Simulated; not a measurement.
## Be₃ZnTe₄ (I-42m) at 2 levels of theory

One geometry, relaxed with PBE; plane waves with PAW potentials, scalar-relativistic. No spin polarisation. Gaps are the least over mesh and band path; pressure is positive in compression.

Space group I-42m (No. 121). a = 5.797 Å, b = 5.797 Å, c = 11.555 Å, α = 90.00°, β = 90.00°, γ = 90.00°
```csv
atom,site,symmetry,x,y,z
Be,4d,-4..,0.5000,0.0000,0.2500
Be,2b,-42m,0.5000,0.5000,0.0000
Zn,2a,-42m,0.0000,0.0000,0.0000
Te,8i,..m,0.2641,0.7359,0.1305
```

```tsv
level	cutoff (eV)	k mesh	gap (eV)	pressure (GPa)
PBE	420	8×8×8	2.02	0.0
```

**Question.** What comes out on the same cell with r2SCAN?

**Answer.**
```csv
level,cutoff (eV),k mesh,gap (eV),pressure (GPa)
r2SCAN,500,8×8×8,2.34,-0.6
```

Spin-orbit coupling matters for the bands of heavy elements and is left out.

The cell was found from a structure generator's guess, not taken from experiment.

Timing: 4 of the runs behind this (inputs of 8 atoms) needed 22 s to 5.2 min of wall time each, on one thread of Intel Xeon 6975P-C (Granite Rapids). The hosts were shared with other jobs. The program was a development build.
